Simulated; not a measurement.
Two states of ZnCuPO

```yaml
crystal:
  lattice:
    - [3.50287, 0.12393, 0.02214]
    - [0.12393, 3.55214, -0.04706]
    - [0.04805, -0.10214, 7.59021]
  atoms:
    - { symbol: Zn, position: [0.21895, 0.30474, 0.69016] }
    - { symbol: Zn, position: [0.76889, 0.75035, 0.36805] }
    - { symbol: Cu, position: [0.69449, 0.22176, 0.97599] }
    - { symbol: Cu, position: [0.25708, 0.70289, 0.99999] }
    - { symbol: P, position: [0.24750, 0.25689, 0.19579] }
    - { symbol: P, position: [0.74132, 0.80261, 0.79292] }
    - { symbol: O, position: [0.76630, 0.28675, 0.52504] }
    - { symbol: O, position: [0.26247, 0.68896, 0.51160] }
```

Method: PBE; PAW, plane waves to 420 eV, 5×5×3 (shifted by 0.5, 0.5, 0.5 steps) mesh, fermi-dirac occupations (width 0.1 eV), atoms fixed.

State A: no moments (no spin polarisation). State B: O7 down, O8 down (collinear spin).

Q: Which state is lower, and how do they differ?

A: State B is lower by 2.1 meV an atom at zero smearing; in free energy at this smearing B lies -0.9 meV an atom from A. So small a gap isn't resolved on this mesh where a state is a metal.

```json
{"state": "A", "free energy (meV/atom)": "0.9", "largest moment in a small sphere (μB)": "0.00", "net moment (μB/cell)": "0.00", "gap on mesh (eV)": "metal", "pressure (GPa)": "17.0", "largest force (eV/Å)": "2.84"}
{"state": "B", "free energy (meV/atom)": "0.0", "largest moment in a small sphere (μB)": "0.32", "net moment (μB/cell)": "0.73", "gap on mesh (eV)": "metal", "pressure (GPa)": "17.2", "largest force (eV/Å)": "2.84"}
```

Origin: a cell with some sites substituted, so it need not be a known compound. Caveats: the k mesh is coarse if the cell is a metal; atoms or cell far from equilibrium; many states at the Fermi level without spin polarisation, so a magnetic state may lie lower.

Of two timed runs behind this (inputs of 8 atoms), the shorter took 12 s of wall time and the longer 45 s, on one thread (processor not recorded). The program was a development build.
